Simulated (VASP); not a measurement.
# A VASP 6.6.1 single-point calculation on YN

INCAR

```
IBRION = -1
ENCUT = 520
ISMEAR = 0
PREC = Accurate
ALGO = Normal
LWAVE = .FALSE.
LCHARG = .FALSE.
NBANDS = 12
NSW = 0
LREAL = .FALSE.
LASPH = .TRUE.
NELM = 120
ISIF = 2
METAGGA = R2SCAN
EDIFF = 1E-7
SIGMA = 0.01
```

KPOINTS

```
KPOINTS created by Atomic Simulation Environment
0
Monkhorst-Pack
10 10 10
0 0 0
```

POSCAR

```
Y  N
 1.0000000000000000
     0.0000000000000000    2.4480481426657112    2.4480481426657112
     2.4480481426657112    0.0000000000000000    2.4480481426657112
     2.4480481426657112    2.4480481426657112    0.0000000000000000
 Y   N
   1   1
Cartesian
  0.0000000000000000  0.0000000000000000  0.0000000000000000
  2.4480481426657112  2.4480481426657112  2.4480481426657112
```

The recommended PBE PAW datasets give the neutral cell 16 valence electrons.

Command

```
mpirun -np 1 vasp_std
```

Question: Predict the outcome of this run.

Answer: It converged. Results: gap between bands v and c on the k mesh 0.88 eV; least direct gap on the k mesh 1.25 eV; pressure 0.0 GPa. Band v is the last that the valence electrons fill when counted band by band, and c is the next.

OSZICAR

```
N       E                     dE             d eps       ncg     rms          rms(c)
DAV:   1     0.378385838605E+02    0.37839E+02   -0.89244E+03  2648   0.137E+03
DAV:   2    -0.380823973519E+02   -0.75921E+02   -0.69386E+02  3464   0.260E+02
DAV:   3    -0.415473602590E+02   -0.34650E+01   -0.33881E+01  3552   0.490E+01
DAV:   4    -0.416701922069E+02   -0.12283E+00   -0.12276E+00  3448   0.858E+00
DAV:   5    -0.416730885672E+02   -0.28964E-02   -0.28961E-02  3448   0.103E+00    0.320E+01
DAV:   6    -0.332257528476E+02    0.84473E+01   -0.10746E+01  3268   0.281E+01    0.310E+01
DAV:   7    -0.334165107092E+02   -0.19076E+00   -0.60979E-01  3284   0.727E+00    0.210E+01
DAV:   8    -0.334588747088E+02   -0.42364E-01   -0.23543E-01  3032   0.456E+00    0.390E+00
DAV:   9    -0.334457132799E+02    0.13161E-01   -0.13916E-01  3156   0.240E+00    0.144E+00
DAV:  10    -0.334438453136E+02    0.18680E-02   -0.46659E-03  2960   0.580E-01    0.115E+00
DAV:  11    -0.334424503985E+02    0.13949E-02   -0.11361E-02  3176   0.925E-01    0.569E-01
DAV:  12    -0.334423751828E+02    0.75216E-04   -0.49476E-04  2916   0.243E-01    0.343E-01
DAV:  13    -0.334423341022E+02    0.41081E-04   -0.59570E-05  3276   0.731E-02    0.178E-01
DAV:  14    -0.334423185267E+02    0.15576E-04   -0.46844E-05  3260   0.631E-02    0.171E-02
DAV:  15    -0.334423187655E+02   -0.23882E-06   -0.16519E-06  3240   0.137E-02    0.675E-03
DAV:  16    -0.334423191263E+02   -0.36087E-06   -0.14968E-07  2216   0.386E-03    0.281E-03
DAV:  17    -0.334423191968E+02   -0.70417E-07   -0.20899E-08  1512   0.169E-03
   1 F= -.33442319E+02 E0= -.33442319E+02  d E =0.000000E+00
```

The shifted mesh misses Γ, so a band edge there is missed.

On sound settings r²SCAN gives a gap of 0.60 eV on its mesh and a pressure of 0.0 GPa for the intended cell.

Time and hardware: the VASP run behind this (2 atoms in its input) needed 2.8 min of wall time on one MPI rank of Intel Xeon Platinum 8488C. The host was shared with other jobs.
